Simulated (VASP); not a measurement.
# Ni2Ge (P6_3/mmc) in VASP: relaxation of cell and atoms with PBE

Aim: the relaxation of cell and atoms of Ni2Ge with PBE.

Everything below comes from runs of VASP 6.6.1. Logs are shortened: lines on timing, memory, paths and dates and some standing lists are left out, and cuts for length are marked.

### Step 1. Starting point

It takes space group P6_3/mmc (No. 194, hexagonal). Conventional cell: a = 4.123 Å, b = 4.123 Å, c = 5.051 Å, α = 90.00°, β = 90.00°, γ = 120.00°. Ni (site symmetry -6m2) has 5 Ge at 2.38 to 2.53 Å and 6 Ni at 2.69 Å as nearest neighbours. Around Ni (site symmetry -3m) lie 8 Ni at 2.53 to 2.69 Å and 6 Ge at 2.69 Å. Around Ge (site symmetry -6m2) lie 11 Ni at 2.38 to 2.69 Å.

The cell was built by a generator and needn't be a form met in nature.

### Step 2. Relaxation of cell and atoms, PBE, collinear spin, ferromagnetic start

Contents of INCAR:

```
SYSTEM = Ni2Ge
ALGO = Fast
EDIFF = 1E-4
EDIFFG = -0.08
ENCUT = 520
GGA = PE
IBRION = 2
ISIF = 3
ISMEAR = 0
ISPIN = 2
KPAR = 2
LASPH = .TRUE.
LCHARG = .FALSE.
LMAXMIX = 4
LORBIT = 11
LREAL = .FALSE.
LWAVE = .FALSE.
MAGMOM = 1 1 1 1 0 0
NELM = 60
NSW = 24
PREC = Normal
SIGMA = 0.15
```

Contents of KPOINTS:

```
k-points
0
G
  5 5 4
  0 0 0
```

Contents of POSCAR:

```
Ni2Ge
1.0
    4.1230066500      0.0000000000      0.0000000000
   -2.0615033200      3.5706285000      0.0000000000
    0.0000000000      0.0000000000      5.0507474700
Ni Ge
4 2
Direct
    0.3333333300      0.6666666700      0.7500000000
    0.6666666700      0.3333333300      0.2500000000
    0.0000000000      0.0000000000      0.0000000000
    0.0000000000      0.0000000000      0.5000000000
    0.3333333300      0.6666666700      0.2500000000
    0.6666666700      0.3333333300      0.7500000000
```

Potentials or basis: VASP PAW PBE potentials, release 64 (Ni, Ge_d).

Launch:

```sh
cat potpaw_PBE.64/Ni/POTCAR potpaw_PBE.64/Ge_d/POTCAR > POTCAR
mpirun -np 2 vasp_std > vasp.out
```

OUTCAR:

```text
SYSTEM = Ni2Ge
   EDIFF = 1E-4
   EDIFFG = -0.08
   ENCUT = 520
   GGA = PE
   IBRION = 2
   ISIF = 3
   ISMEAR = 0
   ISPIN = 2
   LASPH = .TRUE.
   LORBIT = 11
   LREAL = .FALSE.
   NELM = 60
   NSW = 24
   PREC = Normal

 ion  position               nearest neighbor table
   1  0.333  0.667  0.750-   6 2.38   6 2.38   6 2.38   5 2.53   5 2.53   3 2.69   4 2.69   4 2.69
                             3 2.69   4 2.69   3 2.69
   2  0.667  0.333  0.250-   5 2.38   5 2.38   5 2.38   6 2.53   6 2.53   3 2.69   4 2.69   3 2.69
                             4 2.69   3 2.69   4 2.69
   3  0.000  0.000  0.000-   4 2.53   4 2.53   1 2.69   5 2.69   6 2.69   2 2.69   1 2.69   5 2.69
                             2 2.69   6 2.69   2 2.69   6 2.69   1 2.69   5 2.69
   4  0.000  0.000  0.500-   3 2.53   3 2.53   1 2.69   5 2.69   6 2.69   2 2.69   1 2.69   5 2.69
                             2 2.69   6 2.69   2 2.69   6 2.69   1 2.69   5 2.69
   5  0.333  0.667  0.250-   2 2.38   2 2.38   2 2.38   1 2.53   1 2.53   3 2.69   4 2.69   4 2.69
                             3 2.69   4 2.69   3 2.69
   6  0.667  0.333  0.750-   1 2.38   1 2.38   1 2.38   2 2.53   2 2.53   3 2.69   4 2.69   3 2.69
                             4 2.69   3 2.69   4 2.69

  LATTYP: Found a hexagonal cell.
 ALAT       =     4.1230066500
 C/A-ratio  =     1.2250156012

  Lattice vectors:

 A1 = (   4.1230066500,   0.0000000000,   0.0000000000)
 A2 = (  -2.0615033200,   3.5706285000,   0.0000000000)
 A3 = (   0.0000000000,   0.0000000000,   5.0507474700)

Analysis of symmetry for initial positions (statically):
=====================================================================
 Subroutine PRICEL returns:
 Original cell was already a primitive cell.

 Routine SETGRP: Setting up the symmetry group for a
 hexagonal supercell.

 Subroutine GETGRP returns: Found 24 space group operations
 (whereof 12 operations were pure point group operations)
 out of a pool of 24 trial point group operations.

The static configuration has the point symmetry D_3d.
 The point group associated with its full space group is D_6h.

Analysis of symmetry for dynamics (positions and initial velocities):
=====================================================================
 Subroutine PRICEL returns:
 Original cell was already a primitive cell.

 Routine SETGRP: Setting up the symmetry group for a
 hexagonal supercell.

 Subroutine GETGRP returns: Found 24 space group operations
 (whereof 12 operations were pure point group operations)
 out of a pool of 24 trial point group operations.

The dynamic configuration has the point symmetry D_3d.
 The point group associated with its full space group is D_6h.

Analysis of structural, dynamic, and magnetic symmetry:
=====================================================================
 Subroutine PRICEL returns:
 Original cell was already a primitive cell.

 Routine SETGRP: Setting up the symmetry group for a
 hexagonal supercell.

 Subroutine GETGRP returns: Found 24 space group operations
 (whereof 12 operations were pure point group operations)
 out of a pool of 24 trial point group operations.

The overall configuration has the point symmetry D_3d.
 The point group associated with its full space group is D_6h.

 Subroutine INISYM returns: Found 24 space group operations
 (whereof 12 operations are pure point group operations),
 and found     1 'primitive' translations

----------------------------------------------------------------------------------------

                                     Primitive cell

  volume of cell :      74.3557

  direct lattice vectors                    reciprocal lattice vectors
     4.123006650  0.000000000  0.000000000     0.242541447  0.140031369  0.000000000
    -2.061503320  3.570628500  0.000000000     0.000000000  0.280062740  0.000000000
     0.000000000  0.000000000  5.050747470     0.000000000  0.000000000  0.197990497

  length of vectors
     4.123006650  4.123006648  5.050747470     0.280062740  0.280062740  0.197990497

  position of ions in fractional coordinates (direct lattice)
     0.333333330  0.666666670  0.750000000
     0.666666670  0.333333330  0.250000000
     0.000000000  0.000000000  0.000000000
     0.000000000  0.000000000  0.500000000
     0.333333330  0.666666670  0.250000000
     0.666666670  0.333333330  0.750000000

  ion indices of the primitive-cell ions
   primitive index   ion index
                 1           1
                 2           2
                 3           3
                 4           4
                 5           5
                 6           6

----------------------------------------------------------------------------------------

 KPOINTS: k-points

Automatic generation of k-mesh.
 Grid dimensions read from file:
 generate k-points for:    5    5    4

 Generating k-lattice:

  Cartesian coordinates                     Fractional coordinates (reciprocal lattice)
     0.048508289  0.028006274  0.000000000     0.200000000  0.000000000  0.000000000
     0.000000000  0.056012548  0.000000000     0.000000000  0.200000000  0.000000000
     0.000000000  0.000000000  0.049497624     0.000000000  0.000000000  0.250000000

  Length of vectors
     0.056012548  0.056012548  0.049497624

  Shift w.r.t. Gamma in fractional coordinates (k-lattice)
     0.000000000  0.000000000  0.000000000

 Subroutine IBZKPT returns following result:
 ===========================================

 Found     15 irreducible k-points:

 Following reciprocal coordinates:
            Coordinates               Weight
  0.000000  0.000000  0.000000      1.000000
  0.200000  0.000000  0.000000      6.000000
  0.400000 -0.000000  0.000000      6.000000
  0.200000  0.200000  0.000000      6.000000
  0.400000  0.200000  0.000000      6.000000
  0.000000  0.000000  0.250000      2.000000
  0.200000  0.000000  0.250000     12.000000
  0.400000 -0.000000  0.250000     12.000000
  0.200000  0.200000  0.250000     12.000000
  0.400000  0.200000  0.250000     12.000000
  0.000000  0.000000  0.500000      1.000000
  0.200000  0.000000  0.500000      6.000000
  0.400000 -0.000000  0.500000      6.000000
  0.200000  0.200000  0.500000      6.000000
  0.400000  0.200000  0.500000      6.000000
   k-points           NKPTS =     15   k-points in BZ     NKDIM =     15   number of bands    NBANDS=     42
   number of dos      NEDOS =    301   number of ions     NIONS =      6
   total plane-waves  NPLWV =  16128
   dimension x,y,z NGX =    24 NGY =   24 NGZ =   28
   dimension x,y,z NGXF=    48 NGYF=   48 NGZF=   56
   ions per type =               4   2
   NGX,Y,Z   is equivalent  to a cutoff of   9.68,  9.68,  9.22 a.u.
   NGXF,Y,Z  is equivalent  to a cutoff of  19.35, 19.35, 18.43 a.u.
 SYSTEM =  Ni2Ge
   PREC   = normal    normal or accurate (medium, high low for compatibility)
   ISTART =      0    job   : 0-new  1-cont  2-samecut
   ICHARG =      2    charge: 1-file 2-atom 10-const
   ISPIN  =      2    spin polarized calculation?
   LNONCOLLINEAR =      F non collinear calculations
   LSORBIT =      F    spin-orbit coupling
   LASPH  =      T    aspherical Exc in radial PAW
   ENCUT  =  520.0 eV  38.22 Ry    6.18 a.u.   7.67  7.67  9.39*2*pi/ulx,y,z
   NELM   =     60;   NELMIN=  2; NELMDL= -5     # of ELM steps
   EDIFF  = 0.1E-03   stopping-criterion for ELM
   LREAL  =      F    real-space projection
   EDIFFG = -.8E-01   stopping-criterion for IOM
   NSW    =     24    number of steps for IOM
   IBRION =      2    ionic relax: 0-MD 1-quasi-New 2-CG
   NFREE  =      1    steps in history (QN), initial steepest desc. (CG)
   ISIF   =      3    stress and relaxation
   ISYM   =      2    0-nonsym 1-usesym 2-fastsym
   POTIM  = 0.5000    time-step for ionic-motion
   TEBEG  =    0.0;   TEEND  =   0.0 temperature during run
   PSTRESS=    0.0 pullay stress
   NELECT =      68.0000    total number of electrons
   NUPDOWN=      -1.0000    fix difference up-down
   EMIN   =  10.00;   EMAX   =-10.00  energy-range for DOS
   EFERMI =   0.00;   METHOD = LEGACY
   ISMEAR =     0;   SIGMA  =   0.15  broadening in eV -4-tet -1-fermi 0-gaus
   EFERMI_NEDOS =   21; number of points for ismear=-14 and -15
   IALGO  =     68    algorithm
   IMIX   =      4    mixing-type and parameters
     AMIX     =   0.40;   BMIX     =  1.00
     AMIX_MAG =   1.60;   BMIX_MAG =  1.00
  volume/ion in A,a.u.               =      12.39        83.63
  Fermi-wavevector in a.u.,A,eV,Ry     =   1.589058  3.002884 34.356133  2.525105
  Thomas-Fermi vector in A             =   2.687966
   LORBIT       =     11    0 simple, 1 ext, 2 COOP (PROOUT), +10 PAW based schemes
   GGA     = PE    functional components
   LHFCALC =     F    Hartree Fock is set to
   AEXX    =    0.0000 exact exchange contribution
   IVDW    =     0    specifies the selected vdW correction
   LEPSILON=     F    determine dielectric tensor
   LRPA    =     F    only Hartree local field effects (RPA)
 conjugate gradient relaxation of ions
 spin polarized calculation
 RMM-DIIS sequential band-by-band and
 Gauss-broadening in eV      SIGMA  =   0.15
  energy-cutoff  :      520.00
  volume of cell :       74.36
 maximum number of plane-waves:      2029
   NGX = 15   NGY = 15   NGZ = 19

--------------------------------------- Ionic step        1  -------------------------------------------

 number of electron      68.0000190 magnetization      -0.0098659

 number of electron      68.0000190 magnetization       0.0099238

 Free energy of the ion-electron system (eV)
  ---------------------------------------------------
  ext. energy  EPLUGINS =         0.00000000
  ---------------------------------------------------
  free energy    TOTEN  =       -32.52333572 eV

  energy without entropy =      -32.47688434  energy(sigma->0) =      -32.50011003

------------------------ aborting loop because EDIFF is reached ----------------------------------------

  FORCE on cell =-STRESS in cart. coord.  units (eV):
  Direction    XX          YY          ZZ          XY          YZ          ZX
  --------------------------------------------------------------------------------------
  -------------------------------------------------------------------------------------
  Total       -4.2082527     -4.2082527     -0.9747741     -0.0000000      0.0000000      0.0000000
  in kB      -90.6771869    -90.6771870    -21.0039127     -0.0000001      0.0000000      0.0000000
  external PRESSURE =     -67.4527622 kB  Pullay stress =       0.0000000 kB
[... 27 lines left out ...]
--------------------------------------- Ionic step        2  -------------------------------------------

 number of electron      67.9999797 magnetization      -0.0001772

 number of electron      67.9999795 magnetization       0.0000873

 E-fermi :  10.4315     XC(G=0): -13.3093

 val. band max:       10.4178327683   @ k =   0.2000   0.0000   0.0000
 cond. band min:      10.4321945018   @ k =   0.2000   0.0000   0.0000
 fundamental gap:      0.0143617335
 Fermi energy:        10.4314760731

 spin component 1

 k-point     1 :       0.0000    0.0000    0.0000
  band No.  band energies     occupation
      1     -14.4987      1.00000
      2     -14.4890      1.00000
      3     -14.4673      1.00000
      4     -14.4673      1.00000
      5     -14.4344      1.00000
      6     -14.4344      1.00000
[... 1461 lines left out ...]
--------------------------------------- Ionic step        5  -------------------------------------------

 number of electron      67.9999875 magnetization      -0.0000254

 number of electron      67.9999875 magnetization       0.0000066

 Free energy of the ion-electron system (eV)
  ---------------------------------------------------
  ext. energy  EPLUGINS =         0.00000000
  ---------------------------------------------------
  free energy    TOTEN  =       -32.61076921 eV

  energy without entropy =      -32.56728922  energy(sigma->0) =      -32.58902921

 E-fermi :   9.8584     XC(G=0): -13.0813

 val. band max:        9.8411273509   @ k =   0.2000   0.0000   0.0000
 cond. band min:       9.8658150713   @ k =   0.2000   0.0000   0.0000
 fundamental gap:      0.0246877203
 Fermi energy:         9.8583859928

 spin component 1

 k-point     1 :       0.0000    0.0000    0.0000
  band No.  band energies     occupation
      1     -15.0228      1.00000
      2     -15.0144      1.00000
      3     -14.9928      1.00000
      4     -14.9928      1.00000
      5     -14.9647      1.00000
      6     -14.9647      1.00000
[... 1375 lines left out ...]
  FREE ENERGIE OF THE ION-ELECTRON SYSTEM (eV)
  ---------------------------------------------------
  free  energy   TOTEN  =       -32.6107692080 eV

  energy  without entropy=      -32.5672892196  energy(sigma->0) =      -32.58902921

 reached required accuracy - stopping structural energy minimisation

 total charge

# of ion       s       p       d       tot
------------------------------------------
    1        0.464   0.518   8.498   9.479
    2        0.464   0.518   8.498   9.479
    3        0.392   0.447   8.429   9.268
    4        0.392   0.447   8.429   9.268
    5        1.083   1.238  10.113  12.433
    6        1.083   1.238  10.113  12.433
--------------------------------------------------
tot          3.877   4.404  54.079  62.360

 magnetization (x)

# of ion       s       p       d       tot
------------------------------------------
    1       -0.000  -0.000  -0.000  -0.000
    2       -0.000  -0.000  -0.000  -0.000
    3        0.000  -0.000  -0.000  -0.000
    4        0.000  -0.000  -0.000  -0.000
    5        0.000   0.000  -0.000   0.000
    6        0.000   0.000  -0.000   0.000
--------------------------------------------------
tot          0.000   0.000  -0.000  -0.000
```

Run time: 61 s. Hardware: 2 MPI ranks of Intel Xeon 6975P-C (Granite Rapids), shared host; peak memory 0.19 GiB.

What came out:

```yaml
Free_energy: -32.6108 eV
Relaxed_volume: 11.93 Å³/atom
Relaxed_cell: a = 4.031 Å, b = 4.031 Å, c = 5.088 Å, α = 90.00°, β = 90.00°, γ = 120.00°
Space_group_after_relaxing_to_0.05_Å: P6_3/mmc (No. 194)
Energy_gained_by_relaxing: 14.6 meV/atom
Ionic_steps: 5
Pressure_after_relaxing: 0.4 GPa
Band_gap_on_the_k_mesh: none (metal or under the smearing width)
Net_moment: 0.00 μB per cell
Valence_electrons_inside_the_program's_atomic_spheres: Ni 9.48, 9.27; Ge 12.43
```

Step by step:
| step | energy change (eV) | largest force (eV/Å) | pressure (GPa) | volume (Å³) |
| --- | --- | --- | --- | --- |
| 1 | 0.0000 | 0.0000 | -6.75 | 74.36 |
| 2 | -0.0206 | 0.0000 | 7.22 | 68.87 |
| 3 | -0.0772 | 0.0000 | 0.76 | 71.41 |
| 4 | -0.0773 | 0.0000 | 1.41 | 71.35 |
| 5 | -0.0874 | 0.0000 | 0.36 | 71.61 |

Final structure:
```
CELL_PARAMETERS angstrom
4.03125 0.00000 0.00000
-2.01563 3.49117 0.00000
0.00000 0.00000 5.08818
ATOMIC_POSITIONS crystal
Ni 0.33333 0.66667 0.75000
Ni 0.66667 0.33333 0.25000
Ni 0.00000 0.00000 0.00000
Ni 0.00000 0.00000 0.50000
Ge 0.33333 0.66667 0.25000
Ge 0.66667 0.33333 0.75000
```

Caveat: the relaxation stopped at a loose force limit of 0.08 eV/Å, so its end isn't a converged minimum.
